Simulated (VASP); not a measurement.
# CdTe (strained wurtzite), PBE single-point calculation: VASP's output and the unnamed code's

POSCAR

```
Cd Te
 1.0000000000000000
     4.8194727240903052   -0.0000000000288675    0.0000000000000000
    -2.4097363620201526    4.1737858119228290    0.0000000000000000
     0.0000000000000000    0.0000000000000000    7.3700169186000002
 Cd  Te
   2   2
Cartesian
  0.0000000000166668  2.7825238746055967 -0.0466918848275492
  2.4097363620534860  1.3912619372883646  3.6383165744724506
  0.0000000000166668  2.7825238746055967  2.8104482293025494
  2.4097363620534860  1.3912619372883646  6.4954566886025491
```

VASP ran with the recommended PBE PAW datasets (36 valence electrons in the cell).

From OUTCAR

```
k-points           NKPTS =     21   k-points in BZ     NKDIM =     21   number of bands    NBANDS=     26

   NELECT =      36.0000    total number of electrons

   dimension x,y,z NGX =    36 NGY =   36 NGZ =   56
   dimension x,y,z NGXF=    72 NGYF=   72 NGZF=  112

  energy-cutoff  :      520.00
  volume of cell :      148.25
      direct lattice vectors                 reciprocal lattice vectors
     4.819472724 -0.000000000  0.000000000     0.207491578  0.119795318  0.000000000
    -2.409736362  4.173785812  0.000000000     0.000000000  0.239590637  0.000000000
     0.000000000  0.000000000  7.370016919     0.000000000  0.000000000  0.135684899

 k-points in reciprocal lattice and weights: KPOINTS created by Atomic Simulation Env
   0.00000000  0.00000000  0.00000000       0.007
   0.16666667  0.00000000  0.00000000       0.042
   0.33333333  0.00000000  0.00000000       0.042
   0.50000000  0.00000000  0.00000000       0.021
   0.16666667  0.16666667  0.00000000       0.042
   0.33333333  0.16666667  0.00000000       0.083
   0.33333333  0.33333333  0.00000000       0.014
   0.00000000  0.00000000  0.25000000       0.014
   ...

 E-fermi :   1.9472

 k-point     1 :       0.0000    0.0000    0.0000
  band No.  band energies     occupation
      1      -9.1052      2.00000
      2      -8.7443      2.00000
      3      -6.4110      2.00000
      4      -6.4084      2.00000
      5      -6.4084      2.00000
      6      -6.3730      2.00000
      7      -6.3730      2.00000
      8      -6.2358      2.00000
      9      -6.2358      2.00000
     10      -6.2015      2.00000
     11      -6.2015      2.00000
     12      -5.8539      2.00000
     13      -2.2233      2.00000
     14       0.7636      2.00000
     15       0.7636      2.00000
     16       1.5483      2.00000
     17       1.5483      2.00000
     18       1.7111      1.99999
     19       2.1833      0.00001
     20       2.7125      0.00000
     21       6.0093      0.00000
     22       6.0093      0.00000
     23       6.9348      0.00000
     24       7.2007      0.00000
     25       7.2007      0.00000
     26       8.7566      0.00000

 k-point     2 :       0.1667    0.0000    0.0000
  band No.  band energies     occupation
      1      -9.0356      2.00000
      2      -8.7203      2.00000
      3      -6.4017      2.00000
      4      -6.3941      2.00000
      5      -6.3588      2.00000
      6      -6.3545      2.00000
      7      -6.3474      2.00000
      8      -6.2411      2.00000
      9      -6.2362      2.00000
     10      -6.2100      2.00000
     11      -6.1987      2.00000
     12      -5.8207      2.00000
     13      -2.1372      2.00000
     14      -0.1462      2.00000
     15       0.2061      2.00000
     16       0.4930      2.00000
     17       1.3892      2.00000
     18       1.4968      2.00000
     19       3.3961      0.00000
     20       3.6192      0.00000
     21       5.7529      0.00000
     22       6.3736      0.00000
     23       6.8473      0.00000
     24       7.3204      0.00000
     25       7.8105      0.00000
     26       8.2078      0.00000

 k-point     3 :       0.3333    0.0000    0.0000
  band No.  band energies     occupation
      1      -8.8845      2.00000
      2      -8.6838      2.00000
      3      -6.3804      2.00000
      4      -6.3695      2.00000
      5      -6.3208      2.00000
      6      -6.3179      2.00000
      7      -6.2598      2.00000
      8      -6.2304      2.00000
      9      -6.2300      2.00000
     10      -6.1936      2.00000
     11      -6.1549      2.00000
     12      -5.7677      2.00000
     13      -2.1514      2.00000
     14      -1.1823      2.00000
     15      -0.7557      2.00000
     16       0.0574      2.00000
     17       0.9119      2.00000
     18       1.0746      2.00000
     19       3.8923      0.00000
     20       4.1924      0.00000
     21       6.1438      0.00000
     22       6.8269      0.00000
     23       6.8632      0.00000
     24       8.0824      0.00000
     25       8.4480      0.00000
     26       8.7367      0.00000

 ...

  Total       -1.3326932     -1.3326932      0.9760987      0.0000000      0.0000000      0.0000000
  in kB      -14.4026565    -14.4026565     10.5488745      0.0000000      0.0000000      0.0000000
  external PRESSURE =      -6.0854795 kB  Pullay stress =       0.0000000 kB

 POSITION                                       TOTAL-FORCE (eV/Angst)
 -----------------------------------------------------------------------------------
      0.00000      2.78252      7.32333        -0.000000      0.000000     -0.008920
      2.40974      1.39126      3.63832         0.000000     -0.000000     -0.008920
      0.00000      2.78252      2.81045         0.000000      0.000000      0.008920
      2.40974      1.39126      6.49546         0.000000     -0.000000      0.008920
 -----------------------------------------------------------------------------------
    total drift:                                0.000000      0.000000      0.000285

  FREE ENERGIE OF THE ION-ELECTRON SYSTEM (eV)
  ---------------------------------------------------
  free  energy   TOTEN  =        -9.5462169199 eV

  energy  without entropy=       -9.5462168668  energy(sigma->0) =       -9.54621689
```

Datasets and cutoffs are each program's own. VASP's cell holds 36 valence electrons and the unnamed code's 72. The unnamed code's stress includes a Pulay correction; VASP's doesn't.

What does the unnamed code give for the same cell and level of theory?

gap between bands v and c 0.48 eV; least direct gap 0.48 eV; pressure -0.7 GPa.

The unnamed code printed

```
SCF 1 converged in 7 iterations: F = -30470.597874 eV  dr2 = 4.47e-8
  greatest PAW one-centre occupation: 1.000 electrons in one spin orbital (limit 2), on the Cd atom at site 1 (counted from 0), in its partial waves of l = 0
NSCF: frozen V_eff on 7 k-points
SCF converged after 7 iterations
Free energy (F): -30470.597874 eV
Harris-Foulkes:  -30470.597874 eV  (|F-HF|=3.21e-8)
Internal energy: -30470.597874 eV  (E = F + TS)
E sigma→0 (E₀):  -30470.597874 eV
Entropy (-TS):   -0.000000 eV (-0.000 meV/atom)
Fermi energy:    6.646012 eV
--- Per-component energies (eV) ---
  E_band       = -1647.329603
  E_kinetic    = 1368.391436
  E_local      = -11239.450346  (includes V_loc(G=0)·N_el)
  E_nonlocal   = -553.370549
  E_hartree    = 5634.285808
  E_xc         = -600.409791
  E_vxc        = -649.268254  (∫ρ·V_xc dr)
  E_paw        = -17492.299075  (= ΣΔE_a)
  E_vpaw       = -1842.210516  (= ΣTr[D̂ρ^β])
  E_aug_tail   = -0.000327  (compensation charges beyond the density's cutoff)
  E_ewald      = -7587.745032
  E_smearing   = -0.000000  (= −TS)
  E_closure    = 0.000000  (closes the sum)
  Σ components = -30470.597874   (vs F -30470.597874, Δ=0.00e0)
--- Forces (eV/Å), atoms counted from 1 ---
  atom   1  Cd    -0.00000000     0.00000000    -0.00564145
  atom   2  Cd     0.00000000    -0.00000000    -0.00564145
  atom   3  Te    -0.00000000     0.00000000     0.00565225
  atom   4  Te     0.00000000    -0.00000000     0.00565225
  max |Σ_I F_I| component: 2.16e-5 eV/Å
--- Stress (GPa, compression-positive) ---
       -1.528175       0.000000      -0.000000
        0.000000      -1.528175      -0.000000
       -0.000000      -0.000000       0.949884
  P = ⅓ Tr σ = -0.7022 GPa (-7.022 kbar)
--- Band table (eV; the first three rows and the last of 21) ---
  k-point 0: bands = ["-95.6327", "-95.6327", "-56.6952", "-56.6952", "-56.6952", "-56.6952", "-56.6949", "-56.6949", "-29.5246", "-29.5246", "-29.5246", "-29.5246", "-29.5130", "-29.5130", "-29.5114", "-29.5114", "-29.5109", "-29.5109", "-4.4072", "-4.0456", "-1.7051", "-1.7032", "-1.7032", "-1.6676", "-1.6676", "-1.5298", "-1.5298", "-1.4957", "-1.4957", "-1.1487", "2.4805", "5.4642", "5.4642", "6.2464", "6.2464", "6.4072", "6.8848", "7.4174", "10.7210", "10.7210", "11.6485"]
  k-point 1: bands = ["-95.6327", "-95.6327", "-56.6952", "-56.6952", "-56.6952", "-56.6952", "-56.6949", "-56.6949", "-29.5246", "-29.5246", "-29.5246", "-29.5246", "-29.5130", "-29.5130", "-29.5113", "-29.5113", "-29.5110", "-29.5110", "-4.3500", "-4.0926", "-1.6996", "-1.6996", "-1.6745", "-1.6745", "-1.6684", "-1.5234", "-1.5234", "-1.4993", "-1.4993", "-1.2968", "2.9208", "5.2523", "5.5675", "5.5675", "6.1188", "6.1188", "7.5950", "7.8508", "10.8172", "10.8172", "11.1211"]
  k-point 2: bands = ["-95.6327", "-95.6327", "-56.6952", "-56.6952", "-56.6952", "-56.6952", "-56.6949", "-56.6949", "-29.5246", "-29.5246", "-29.5246", "-29.5246", "-29.5130", "-29.5130", "-29.5111", "-29.5111", "-29.5111", "-29.5111", "-4.2163", "-4.2163", "-1.6887", "-1.6887", "-1.6887", "-1.6887", "-1.5333", "-1.5333", "-1.5099", "-1.5099", "-1.5099", "-1.5099", "3.9662", "3.9662", "5.8311", "5.8311", "5.8311", "5.8311", "8.0069", "8.0069", "11.1388", "11.1388", "11.1388"]
  k-point 20: bands = ["-95.6327", "-95.6327", "-56.6952", "-56.6952", "-56.6952", "-56.6952", "-56.6949", "-56.6949", "-29.5245", "-29.5245", "-29.5245", "-29.5245", "-29.5129", "-29.5129", "-29.5112", "-29.5112", "-29.5111", "-29.5111", "-4.0029", "-4.0029", "-1.6440", "-1.6440", "-1.6171", "-1.6171", "-1.5285", "-1.5285", "-1.5224", "-1.5224", "-1.1322", "-1.1322", "2.4005", "2.4005", "4.1905", "4.1905", "5.5515", "5.5515", "9.4003", "9.4003", "11.3666", "11.3666", "11.7088"]
```

Time and hardware: the PBE single point behind this (4 atoms in its input) took 85 s of wall time on one MPI rank of Intel Xeon Platinum 8488C. Launch command: `mpirun -np 1 vasp_std`. The host was shared with other jobs.
